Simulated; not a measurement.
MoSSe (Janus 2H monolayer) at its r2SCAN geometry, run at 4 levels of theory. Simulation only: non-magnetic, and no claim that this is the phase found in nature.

The LDA input:
```yaml
crystal:
  lattice:
    - [3.250124679, 0.0, 0.0]
    - [-1.6250623395, 2.8146905375, 0.0]
    - [0.0, 0.0, 30.7751202832]
  atoms:
    - { symbol: Mo, position: [0.3333333333, 0.6666666667, 0.2942617359] }
    - { symbol: S, position: [0.6666666667, 0.3333333333, 0.3436289154] }
    - { symbol: Se, position: [0.6666666667, 0.3333333333, 0.2394414193] }
  periodic: [true, true, false]
kpoints:
  mp_grid: { grid: [12, 12, 1] }
  band_path:
    path: [[0.0, 0.0, 0.0], [0.5, 0.0, 0.0], [0.3333333333, 0.3333333333, 0.0]]
    npoints: 1
hamiltonian:
  xc: lda
scf:
  occupations: { method: fixed }
  n_extra_bands: 4
output:
  forces: true
  stress: true
  eigenvalues: true
```

Main results, then, where recorded, the levels near the gap in eV from the Fermi energy (columns number the bands from 0), one row a point of the path (Γ, M, K):
```
Crystal: 3 atoms, lattice volume = 281.534 Å³
Symmetry: 6 space group operations
Space group: P3m1 (ITA 156)
```
```
Basis set: ecut = 420 eV, 5623 PW (Γ)
k-points: 19 of 144 (time reversal used)
SCF 1 converged in 9 iterations: F = -11098.032288 eV  dr2 = 3.25e-8
Free energy (F): -11098.032288 eV
Fermi energy:    -5.876245 eV
--- Forces (eV/Å), atoms counted from 1 ---
  atom   1  Mo      0.00000      0.00000      0.05151
  atom   2  S       0.00000      0.00000    -0.43459
  atom   3  Se      0.00000      0.00000      0.38375
--- 2D stress c σ (N/m, compression-positive) ---
       -4.059597       0.000000       0.000000
        0.000000      -4.059597       0.000000
        0.000000       0.000000       0.000000
  P = ½ c Tr σ = -4.0596 N/m
```
```tsv
band_14	band_15	band_16	band_17	band_18	band_19	band_20
-1.877	-1.280	-1.280	0.000	2.784	2.784	3.130
-3.029	-1.841	-0.806	-0.635	2.025	2.457	3.640
-3.465	-2.894	-2.063	-0.061	1.489	2.825	3.305
```

The LDA gap is indirect, 1.49 eV (Γ to K), below the direct gap of 1.55 eV at K.

Q: Another run on the same cell gave
```
Basis set: ecut = 420 eV, 5623 PW (Γ)
k-points: 19 of 144 (time reversal used)
SCF 1 converged in 10 iterations: F = -11330.829219 eV  dr2 = 1.20e-8
Free energy (F): -11330.829219 eV
Fermi energy:    -5.588975 eV
--- Forces (eV/Å), atoms counted from 1 ---
  atom   1  Mo      0.00000      0.00000      0.10333
  atom   2  S       0.00000      0.00000      0.17903
  atom   3  Se      0.00000      0.00000    -0.28243
--- 2D stress c σ (N/m, compression-positive) ---
        0.511726       0.000000       0.000000
        0.000000       0.511726       0.000000
        0.000000       0.000000       0.000000
  P = ½ c Tr σ = 0.5117 N/m
```
```tsv
band_28	band_29	band_30	band_31	band_32	band_33	band_34	band_35	band_36	band_37	band_38	band_39	band_40	band_41
-1.930	-1.930	-1.379	-1.379	-1.250	-1.250	-0.028	-0.028	2.683	2.683	2.786	2.786	3.016	3.016
-3.075	-3.075	-1.913	-1.913	-0.870	-0.870	-0.667	-0.667	1.989	1.989	2.439	2.439	3.650	3.650
-3.551	-3.532	-2.997	-2.877	-2.147	-2.124	-0.170	0.000	1.457	1.470	2.819	2.832	3.204	3.346
```
Which level of theory and mesh gave it?

A: It is PBE+SOC, on 12×12×1; the blocks that differ from the first input, but for the band path:
```yaml
hamiltonian:
  xc: pbe
scf:
  occupations: { method: fixed }
  n_extra_bands: 8
magnetization:
  noncollinear: true
  spin_orbit: true
```
PBE+SOC gives a direct gap of 1.46 eV at K. With the atoms held, the mean in-plane stress is +0.51 N/m (compression positive).

r2SCAN. Against the first input these blocks differ (the band path and keys that only write files left aside):
```yaml
hamiltonian:
  xc: r2scan
```

```
Basis set: ecut = 500 eV, 7079 PW (Γ)
k-points: 19 of 144 (time reversal used)
SCF 1 converged in 9 iterations: F = -11354.055261 eV  dr2 = 1.91e-8
Free energy (F): -11354.055261 eV
Fermi energy:    -5.821734 eV
--- Forces (eV/Å), atoms counted from 1 ---
  atom   1  Mo      0.00000      0.00000      0.00424
  atom   2  S       0.00000      0.00000    -0.00267
  atom   3  Se      0.00000      0.00000    -0.00166
--- 2D stress c σ (N/m, compression-positive) ---
       -0.004403       0.000000       0.000000
        0.000000      -0.004403       0.000000
        0.000000       0.000000       0.000000
  P = ½ c Tr σ = -0.0044 N/m
```
```tsv
band_14	band_15	band_16	band_17	band_18	band_19	band_20
-2.011	-1.395	-1.395	0.000	2.927	2.927	3.253
-3.229	-2.018	-0.956	-0.684	2.138	2.588	3.959
-3.698	-3.064	-2.264	-0.072	1.575	3.041	3.472
```

With r2SCAN the valence top lies at Γ and the conduction bottom at K, 1.57 eV higher; the smallest vertical gap, at K, is 1.65 eV. The mean stress is close to zero (0.00 N/m).

Q: Another run on the same cell gave
```
Basis set: ecut = 420 eV, 5623 PW (Γ)
k-points: 7 of 36 (time reversal used)
SCF 1 stopped early in 5 iterations: F = -11329.489754 eV  dr2 = 1.12e-4
SCF 2 stopped early in 8 iterations: F = -11333.455269 eV  dr2 = 1.98e-6
hybrid outer 1: dexx = +1.019e-2 eV, tail = 6.09e-5 eV
SCF 3 converged in 8 iterations: F = -11333.455416 eV  dr2 = 2.45e-10
hybrid outer 2: dexx = +6.807e-7 eV, tail = 2.33e-8 eV, Δε = 1.04e-3 eV, ΔF = 8.92e-3 eV/Å
SCF 4 converged in 2 iterations: F = -11333.455416 eV  dr2 = 2.19e-10
hybrid outer 3: dexx = +5.545e-10 eV, tail = 5.24e-10 eV, Δε = 9.12e-5 eV, ΔF = 1.29e-4 eV/Å
Free energy (F): -11333.455416 eV
Fermi energy:    -6.092234 eV
--- Forces (eV/Å), atoms counted from 1 ---
  atom   1  Mo      0.00000      0.00000    -0.01517
  atom   2  S       0.00000      0.00000    -0.28846
  atom   3  Se      0.00000      0.00000      0.30363
--- 2D stress c σ (N/m, compression-positive) ---
       -2.346039       0.000000       0.000000
        0.000000      -2.346039       0.000000
        0.000000       0.000000       0.000000
  P = ½ c Tr σ = -2.3460 N/m
```
```tsv
band_14	band_15	band_16	band_17	band_18	band_19	band_20
-2.145	-1.407	-1.407	-0.005	3.530	3.530	3.881
-3.415	-2.157	-0.973	-0.763	2.683	3.168	4.543
-3.992	-3.277	-2.433	0.000	1.997	3.634	4.109
```
Which level of theory and mesh gave it?

A: It is HSE06, judged by the exchange loop and the size of the gap (a near hybrid could fit too), on 6×6×1; the blocks that differ from the first input, but for the band path:
```yaml
kpoints:
  mp_grid: { grid: [6, 6, 1] }
hamiltonian:
  xc: hse06
```
With HSE06 the gap is 2.00 eV and direct, at K. With the atoms held, the mean in-plane stress is -2.3 N/m (compression positive). The stress of a hybrid is loosely converged here.

Small level splittings and stresses of the hybrids carry the error of their coarser meshes.

Totals of different functionals, or with and without spin-orbit coupling, can't be compared.

Only the levels marked +SOC include spin-orbit coupling.

The meshes of the hybrids are coarse, so their gaps aren't converged to the digits shown.

Time and hardware: 7 timed runs behind this (inputs of 3 atoms) took 7.8 to 30 s of wall time each (median 17 s), on 2 threads of AMD EPYC 7R13 (Zen 3), plus one NVIDIA H100 GPU for 4 of the runs. For example: LDA single point, 7.8 s on 2 threads; PBE band structure, 10 s on 2 threads; PBE relaxation, 17 s on one NVIDIA H100 GPU, with 2 threads; r2SCAN single point, 18 s on 2 threads; r2SCAN relaxation, 21 s on one NVIDIA H100 GPU, with 2 threads; HSE06 single point, 30 s on one NVIDIA H100 GPU, with 2 threads. This isn't a like-for-like benchmark. The hosts were shared, so the times are rough. The program was a development build.
